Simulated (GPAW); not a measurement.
# AlCl (Fm-3m) in GPAW: settings compared

Aim: see how the results for AlCl move with the level of theory and the settings. Levels: PBEsol, RPBE, revPBE, BLYP. Tasks: relaxation of cell and atoms.

Everything below comes from runs of GPAW 26.7.0. Logs are shortened: lines on timing, memory, paths and dates and some standing lists are left out, and cuts for length are marked. The log counts tension as positive stress, the text compression.

## 1. The structure

The structure is cubic, space group Fm-3m (No. 225). Conventional cell: a = 5.697 Å, b = 5.697 Å, c = 5.697 Å, α = 90.00°, β = 90.00°, γ = 90.00°. Al (site symmetry m-3m) has 6 Cl at 2.85 Å as nearest neighbours. Around Cl (site symmetry m-3m) lie 6 Al at 2.85 Å.

The cell was built by a generator and needn't be a form met in nature.

## 2. Relaxation of cell and atoms, PBEsol

File run.py:

```python
from ase import Atoms
from ase.filters import FrechetCellFilter
from ase.io import write
from ase.optimize import BFGS
from gpaw import GPAW, PW, setup_paths

setup_paths.insert(0, '.')

atoms = Atoms(['Al', 'Cl'],
              cell=[[0.0, 2.84863476, 2.84863476],
                    [2.84863476, 0.0, 2.84863476],
                    [2.84863476, 2.84863476, 0.0]],
              scaled_positions=[[0.5, 0.5, 0.5],
                                [0.0, 0.0, 0.0]],
              pbc=True)

calc = GPAW(mode=PW(600),
            xc='PBEsol',
            kpts={'size': (8, 8, 8), 'gamma': True},
            occupations={'name': 'fermi-dirac', 'width': 0.05},
            nbands=13,
            convergence={'density': 1e-05, 'forces': 0.0001},
            maxiter=150,
            txt='gpaw.txt')
atoms.calc = calc
opt = BFGS(FrechetCellFilter(atoms), trajectory='relax.traj', logfile='-')
done = opt.run(fmax=0.02, steps=60)
calc.write('gs.gpw')
write('result.traj', atoms)
print('Converged:', done)
print('Cell:', atoms.cell.cellpar().round(4))
print('Volume:', round(atoms.get_volume(), 4))
print(atoms.get_scaled_positions().round(5))
```

Potentials or basis: PAW data sets generated in the run's folder for this functional, pw.

The run is started by

```console
$ gpaw-setup -f PBEsol Al Cl
$ OMP_NUM_THREADS=1 python run.py
```

gpaw.txt:

```text
__  _  _
 | _ |_)|_||  |
 |__||  | ||/\| - 26.7.0

Input parameters:
  mode=PW(ecut=600.0),
  convergence={'density': 1e-05, 'forces': 0.0001},
  kpts=MonkhorstPack(size=(8, 8, 8), gamma=True),
  maxiter=150,
  nbands=13,
  occupations=Occupations(name='fermi-dirac', width=0.05),
  xc=XC(name='PBEsol')

Diagonalizing LCAO Hamiltonian
Converting LCAO to pw mode

                Al

       Cl

Atoms  # Å, Bohr magnetons
|   | symbol |        x |        y |        z |    initial magnetic moments |
|---|--------|----------|----------|----------|-----------------------------|
| 0 |     Al | 2.848635 | 2.848635 | 2.848635 | ( 0.0000,  0.0000,  0.0000) |
| 1 |     Cl | 0.000000 | 0.000000 | 0.000000 | ( 0.0000,  0.0000,  0.0000) |

Unit cell  # Å
| periodic |        x |        y |        z |  lengths |    angles |
|----------|----------|----------|----------|----------|-----------|
|      yes | 0.000000 | 2.848635 | 2.848635 | 4.028578 | 60.000000 |
|      yes | 2.848635 | 0.000000 | 2.848635 | 4.028578 | 60.000000 |
|      yes | 2.848635 | 2.848635 | 0.000000 | 4.028578 | 60.000000 |

Number of symmetries: 48
Symmetry operations  # r_c * U_cc + t_c -> r_c
|    | kind |            matrix            |
|----|------|------------------------------|
|  0 |  σ   |  1, 0, 0,  1, 0,-1,  1,-1, 0 |
|  1 |  C2  |  1, 0, 0,  1,-1, 0,  1, 0,-1 |
|  2 |  E   |  1, 0, 0,  0, 1, 0,  0, 0, 1 |
|  3 |  σ   |  1, 0, 0,  0, 0, 1,  0, 1, 0 |
|  4 |  C4  |  1, 0,-1,  1, 0, 0,  1,-1, 0 |
|  5 |  S6  |  1, 0,-1,  1,-1, 0,  1, 0, 0 |
|  6 |  σ   |  1, 0,-1,  0, 1,-1,  0, 0,-1 |
|  7 |  C3  |  1, 0,-1,  0, 0,-1,  0, 1,-1 |
|  8 |  S6  |  1,-1, 0,  1, 0, 0,  1, 0,-1 |
|  9 |  C4  |  1,-1, 0,  1, 0,-1,  1, 0, 0 |
| 10 |  C3  |  1,-1, 0,  0,-1, 1,  0,-1, 0 |
| 11 |  σ   |  1,-1, 0,  0,-1, 0,  0,-1, 1 |
| 12 |  σ   |  0, 1, 0,  1, 0, 0,  0, 0, 1 |
| 13 |  C4  |  0, 1, 0,  0, 1,-1, -1, 1, 0 |
| 14 |  C3  |  0, 1, 0,  0, 0, 1,  1, 0, 0 |
| 15 |  S6  |  0, 1, 0, -1, 1, 0,  0, 1,-1 |
| 16 |  C2  |  0, 1,-1,  1, 0,-1,  0, 0,-1 |
| 17 |  σ   |  0, 1,-1,  0, 1, 0, -1, 1, 0 |
| 18 |  S4  |  0, 1,-1,  0, 0,-1,  1, 0,-1 |
| 19 |  C4  |  0, 1,-1, -1, 1, 0,  0, 1, 0 |
| 20 |  C3  |  0, 0, 1,  1, 0, 0,  0, 1, 0 |
| 21 |  σ   |  0, 0, 1,  0, 1, 0,  1, 0, 0 |
[... 208 lines left out ...]
Gap: 0.680 eV
Transition (v -> c):
  (s=0, k=28, n=4, [0.50, 0.50, 0.50]) -> (s=0, k=28, n=5, [0.50, 0.50, 0.50])
No difference between direct/indirect transitions

Stress tensor  # eV/Ang^3
|         x |         y |         z |
|-----------|-----------|-----------|
| -0.020754 |  0.000000 |  0.000000 |
|  0.000000 | -0.020754 | -0.000000 |
|  0.000000 | -0.000000 | -0.020754 |

Forces  # eV/Ang
|       x |        y |        z |
|---------|----------|----------|
| 0.00000 | -0.00000 |  0.00000 |  # Al   0
| 0.00000 |  0.00000 | -0.00000 |  # Cl   1

Interpolating wave functions to new cell

                Al

       Cl

Atoms  # Å, Bohr magnetons
|   | symbol |        x |        y |         z |    initial magnetic moments |
|---|--------|----------|----------|-----------|-----------------------------|
| 0 |     Al | 2.858413 | 2.858413 |  2.858413 | ( 0.0000,  0.0000,  0.0000) |
| 1 |     Cl | 0.000000 | 0.000000 | -0.000000 | ( 0.0000,  0.0000,  0.0000) |

Unit cell  # Å
| periodic |         x |         y |         z |  lengths |    angles |
|----------|-----------|-----------|-----------|----------|-----------|
|      yes | -0.000000 |  2.858413 |  2.858413 | 4.042407 | 60.000000 |
|      yes |  2.858413 | -0.000000 |  2.858413 | 4.042407 | 60.000000 |
|      yes |  2.858413 |  2.858413 | -0.000000 | 4.042407 | 60.000000 |

Number of symmetries: 48
Symmetry operations  # r_c * U_cc + t_c -> r_c
|    | kind |            matrix            |
|----|------|------------------------------|
|  0 |  σ   |  1, 0, 0,  1, 0,-1,  1,-1, 0 |
|  1 |  C2  |  1, 0, 0,  1,-1, 0,  1, 0,-1 |
|  2 |  E   |  1, 0, 0,  0, 1, 0,  0, 0, 1 |
|  3 |  σ   |  1, 0, 0,  0, 0, 1,  0, 1, 0 |
|  4 |  C4  |  1, 0,-1,  1, 0, 0,  1,-1, 0 |
|  5 |  S6  |  1, 0,-1,  1,-1, 0,  1, 0, 0 |
|  6 |  σ   |  1, 0,-1,  0, 1,-1,  0, 0,-1 |
|  7 |  C3  |  1, 0,-1,  0, 0,-1,  0, 1,-1 |
|  8 |  S6  |  1,-1, 0,  1, 0, 0,  1, 0,-1 |
|  9 |  C4  |  1,-1, 0,  1, 0,-1,  1, 0, 0 |
| 10 |  C3  |  1,-1, 0,  0,-1, 1,  0,-1, 0 |
| 11 |  σ   |  1,-1, 0,  0,-1, 0,  0,-1, 1 |
| 12 |  σ   |  0, 1, 0,  1, 0, 0,  0, 0, 1 |
| 13 |  C4  |  0, 1, 0,  0, 1,-1, -1, 1, 0 |
| 14 |  C3  |  0, 1, 0,  0, 0, 1,  1, 0, 0 |
| 15 |  S6  |  0, 1, 0, -1, 1, 0,  0, 1,-1 |
| 16 |  C2  |  0, 1,-1,  1, 0,-1,  0, 0,-1 |
| 17 |  σ   |  0, 1,-1,  0, 1, 0, -1, 1, 0 |
| 18 |  S4  |  0, 1,-1,  0, 0,-1,  1, 0,-1 |
| 19 |  C4  |  0, 1,-1, -1, 1, 0,  0, 1, 0 |
| 20 |  C3  |  0, 0, 1,  1, 0, 0,  0, 1, 0 |
| 21 |  σ   |  0, 0, 1,  0, 1, 0,  1, 0, 0 |
[... 207 lines left out ...]
Gap: 0.615 eV
Transition (v -> c):
  (s=0, k=28, n=4, [0.50, 0.50, 0.50]) -> (s=0, k=28, n=5, [0.50, 0.50, 0.50])
No difference between direct/indirect transitions

Stress tensor  # eV/Ang^3
|         x |         y |         z |
|-----------|-----------|-----------|
| -0.018482 | -0.000000 | -0.000000 |
| -0.000000 | -0.018482 | -0.000000 |
| -0.000000 | -0.000000 | -0.018482 |

Forces  # eV/Ang
|        x |       y |       z |
|----------|---------|---------|
| -0.00000 | 0.00000 | 0.00000 |  # Al   0
|  0.00000 | 0.00000 | 0.00000 |  # Cl   1

Interpolating wave functions to new cell

                Al

       Cl

Atoms  # Å, Bohr magnetons
|   | symbol |         x |         y |        z |    initial magnetic moments |
|---|--------|-----------|-----------|----------|-----------------------------|
| 0 |     Al |  2.947662 |  2.947662 | 2.947662 | ( 0.0000,  0.0000,  0.0000) |
| 1 |     Cl | -0.000000 | -0.000000 | 0.000000 | ( 0.0000,  0.0000,  0.0000) |

Unit cell  # Å
| periodic |        x |         y |         z |  lengths |    angles |
|----------|----------|-----------|-----------|----------|-----------|
|      yes | 0.000000 |  2.947662 |  2.947662 | 4.168623 | 60.000000 |
|      yes | 2.947662 | -0.000000 |  2.947662 | 4.168623 | 60.000000 |
|      yes | 2.947662 |  2.947662 | -0.000000 | 4.168623 | 60.000000 |

Number of symmetries: 48
Symmetry operations  # r_c * U_cc + t_c -> r_c
|    | kind |            matrix            |
|----|------|------------------------------|
|  0 |  σ   |  1, 0, 0,  1, 0,-1,  1,-1, 0 |
|  1 |  C2  |  1, 0, 0,  1,-1, 0,  1, 0,-1 |
|  2 |  E   |  1, 0, 0,  0, 1, 0,  0, 0, 1 |
|  3 |  σ   |  1, 0, 0,  0, 0, 1,  0, 1, 0 |
|  4 |  C4  |  1, 0,-1,  1, 0, 0,  1,-1, 0 |
|  5 |  S6  |  1, 0,-1,  1,-1, 0,  1, 0, 0 |
|  6 |  σ   |  1, 0,-1,  0, 1,-1,  0, 0,-1 |
|  7 |  C3  |  1, 0,-1,  0, 0,-1,  0, 1,-1 |
|  8 |  S6  |  1,-1, 0,  1, 0, 0,  1, 0,-1 |
|  9 |  C4  |  1,-1, 0,  1, 0,-1,  1, 0, 0 |
| 10 |  C3  |  1,-1, 0,  0,-1, 1,  0,-1, 0 |
| 11 |  σ   |  1,-1, 0,  0,-1, 0,  0,-1, 1 |
| 12 |  σ   |  0, 1, 0,  1, 0, 0,  0, 0, 1 |
| 13 |  C4  |  0, 1, 0,  0, 1,-1, -1, 1, 0 |
| 14 |  C3  |  0, 1, 0,  0, 0, 1,  1, 0, 0 |
| 15 |  S6  |  0, 1, 0, -1, 1, 0,  0, 1,-1 |
| 16 |  C2  |  0, 1,-1,  1, 0,-1,  0, 0,-1 |
| 17 |  σ   |  0, 1,-1,  0, 1, 0, -1, 1, 0 |
| 18 |  S4  |  0, 1,-1,  0, 0,-1,  1, 0,-1 |
| 19 |  C4  |  0, 1,-1, -1, 1, 0,  0, 1, 0 |
| 20 |  C3  |  0, 0, 1,  1, 0, 0,  0, 1, 0 |
| 21 |  σ   |  0, 0, 1,  0, 1, 0,  1, 0, 0 |
[... 208 lines left out ...]
Gap: 0.066 eV
Transition (v -> c):
  (s=0, k=28, n=4, [0.50, 0.50, 0.50]) -> (s=0, k=28, n=5, [0.50, 0.50, 0.50])
No difference between direct/indirect transitions

Stress tensor  # eV/Ang^3
|         x |         y |         z |
|-----------|-----------|-----------|
| -0.001683 |  0.000000 | -0.000000 |
|  0.000000 | -0.001683 | -0.000000 |
| -0.000000 | -0.000000 | -0.001683 |

Forces  # eV/Ang
|        x |       y |        z |
|----------|---------|----------|
|  0.00000 | 0.00000 | -0.00000 |  # Al   0
| -0.00000 | 0.00000 | -0.00000 |  # Cl   1

Interpolating wave functions to new cell

                Al

       Cl

Atoms  # Å, Bohr magnetons
|   | symbol |         x |         y |        z |    initial magnetic moments |
|---|--------|-----------|-----------|----------|-----------------------------|
| 0 |     Al |  2.957732 |  2.957732 | 2.957732 | ( 0.0000,  0.0000,  0.0000) |
| 1 |     Cl | -0.000000 | -0.000000 | 0.000000 | ( 0.0000,  0.0000,  0.0000) |

Unit cell  # Å
| periodic |        x |         y |         z |  lengths |    angles |
|----------|----------|-----------|-----------|----------|-----------|
|      yes | 0.000000 |  2.957732 |  2.957732 | 4.182865 | 60.000000 |
|      yes | 2.957732 | -0.000000 |  2.957732 | 4.182865 | 60.000000 |
|      yes | 2.957732 |  2.957732 | -0.000000 | 4.182865 | 60.000000 |

Number of symmetries: 48
Symmetry operations  # r_c * U_cc + t_c -> r_c
|    | kind |            matrix            |
|----|------|------------------------------|
|  0 |  σ   |  1, 0, 0,  1, 0,-1,  1,-1, 0 |
|  1 |  C2  |  1, 0, 0,  1,-1, 0,  1, 0,-1 |
|  2 |  E   |  1, 0, 0,  0, 1, 0,  0, 0, 1 |
|  3 |  σ   |  1, 0, 0,  0, 0, 1,  0, 1, 0 |
|  4 |  C4  |  1, 0,-1,  1, 0, 0,  1,-1, 0 |
|  5 |  S6  |  1, 0,-1,  1,-1, 0,  1, 0, 0 |
|  6 |  σ   |  1, 0,-1,  0, 1,-1,  0, 0,-1 |
|  7 |  C3  |  1, 0,-1,  0, 0,-1,  0, 1,-1 |
|  8 |  S6  |  1,-1, 0,  1, 0, 0,  1, 0,-1 |
|  9 |  C4  |  1,-1, 0,  1, 0,-1,  1, 0, 0 |
| 10 |  C3  |  1,-1, 0,  0,-1, 1,  0,-1, 0 |
| 11 |  σ   |  1,-1, 0,  0,-1, 0,  0,-1, 1 |
| 12 |  σ   |  0, 1, 0,  1, 0, 0,  0, 0, 1 |
| 13 |  C4  |  0, 1, 0,  0, 1,-1, -1, 1, 0 |
| 14 |  C3  |  0, 1, 0,  0, 0, 1,  1, 0, 0 |
| 15 |  S6  |  0, 1, 0, -1, 1, 0,  0, 1,-1 |
| 16 |  C2  |  0, 1,-1,  1, 0,-1,  0, 0,-1 |
| 17 |  σ   |  0, 1,-1,  0, 1, 0, -1, 1, 0 |
| 18 |  S4  |  0, 1,-1,  0, 0,-1,  1, 0,-1 |
| 19 |  C4  |  0, 1,-1, -1, 1, 0,  0, 1, 0 |
| 20 |  C3  |  0, 0, 1,  1, 0, 0,  0, 1, 0 |
| 21 |  σ   |  0, 0, 1,  0, 1, 0,  1, 0, 0 |
[... 207 lines left out ...]
Gap: 0.008 eV
Transition (v -> c):
  (s=0, k=28, n=4, [0.50, 0.50, 0.50]) -> (s=0, k=28, n=5, [0.50, 0.50, 0.50])
No difference between direct/indirect transitions

Stress tensor  # eV/Ang^3
|         x |         y |         z |
|-----------|-----------|-----------|
| -0.000294 |  0.000000 | -0.000000 |
|  0.000000 | -0.000294 | -0.000000 |
| -0.000000 | -0.000000 | -0.000294 |

Forces  # eV/Ang
|        x |        y |        z |
|----------|----------|----------|
| -0.00000 |  0.00000 | -0.00000 |  # Al   0
|  0.00000 | -0.00000 |  0.00000 |  # Cl   1

# Writing to gs.gpw (mode='')
```

It took 54 s on 1 thread of Arm Neoverse V1, shared host; peak memory 0.2 GiB.

What came out:

```yaml
Free_energy: -6.4836 eV
Relaxed_volume: 25.87 Å³/atom
Relaxed_cell: a = 4.183 Å, b = 4.183 Å, c = 4.183 Å, α = 60.00°, β = 60.00°, γ = 60.00°
Space_group_after_relaxing_to_0.05_Å: Fm-3m (No. 225)
Energy_gained_by_relaxing: 27.2 meV/atom
Ionic_steps: 4
Pressure_after_relaxing: 0.0 GPa
Band_gap_on_the_k_mesh: 0.01 eV, direct
```

Step by step:
```tsv
step	energy change (eV)	largest force (eV/Å)	pressure (GPa)	volume (Å³)
1	0.0000	0.0000	3.33	46.23
2	-0.0096	0.0000	2.96	46.71
3	-0.0537	0.0000	0.27	51.22
4	-0.0544	0.0000	0.05	51.75
```

Final structure:
```xyz
2
Lattice="0.0000 2.9577 2.9577 2.9577 0.0000 2.9577 2.9577 2.9577 0.0000" Properties=species:S:1:pos:R:3 pbc="T T T"
Al    2.9577    2.9577    2.9577
Cl    0.0000    0.0000    0.0000
```

Caveat: the real-space grid changes only in steps as the cell moves.

(Continued in part 2 of 2.)
